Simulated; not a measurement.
A relaxed cell of CaP3 is given with its symmetry left out. The cell was found from a structure generator's guess, not taken from experiment.

Method: DFT PBE, scalar-relativistic, plane waves, PAW. Cutoff 420 eV, Γ-centred mesh, Gaussian smearing, no spin polarisation.

```
Ca P
1.0
    -1.87730    3.20050    6.69383
     1.87730   -3.20050    6.69383
     1.87730    3.20050   -6.69383
Ca P
2 6
Direct
  0.32817 0.32817 0.00000
  0.67183 0.67183 0.00000
  0.71017 0.88146 0.82872
  0.94726 0.11854 0.82872
  0.19914 0.50000 0.69914
  0.05274 0.88146 0.17128
  0.28983 0.11854 0.17128
  0.80086 0.50000 0.30086
```

Formation energies are uncorrected and refer to the elements' standard structures at the same level. The references include black phosphorus.

(1) What space group does it have?

(2) What is its formation energy per atom?

(3) Is it a metal?

(4) From what recipe could a structure generator have reached it?

Answers

(1) Immm (No. 71). Conventional cell: a = 3.755 Å, b = 6.401 Å, c = 13.388 Å. Around Ca lie 8 P at 2.91–3.01 Å; P on a site of symmetry m has 1 P at 2.19 Å, 2 P at 2.46 Å and 3 Ca at 2.91–3.01 Å; P on a site of symmetry m2m is surrounded by 5 P at 2.46–2.55 Å and 2 Ca at 3.00 Å.

(2) −0.35 eV/atom. Whether it is stable depends on the other phases of the system, which aren't compared here.

(3) Yes, bands cross the Fermi level on the 12×12×12 mesh.

(4) One such recipe: ordered vacancies on the cation sites of fluorite (Immm, No. 71). Other recipes can lead to the same cell.

The last run used a 12×12×12 mesh for its 8-atom cell and Gaussian smearing of 0.10 eV. The reference form of P is held partly by dispersion forces, which this level lacks. Symmetry constrained the relaxation, so the result can be a saddle point.

Wall times with 8 atoms in the input, where recorded: PBE single point, 18 s; PBE cell relaxation (3 runs), 2.3 to 22 min each. They ran on one thread of Intel Xeon at 2.5 GHz (Skylake/Cascade Lake). Launch command: `dft run input.yaml --threads 1 --pin off --max-ram 2560MiB --backend cpu --events-out ev --progress --plain --runs-dir out`. This isn't a like-for-like benchmark. The hosts were shared, so the times are rough. The program was a development build.
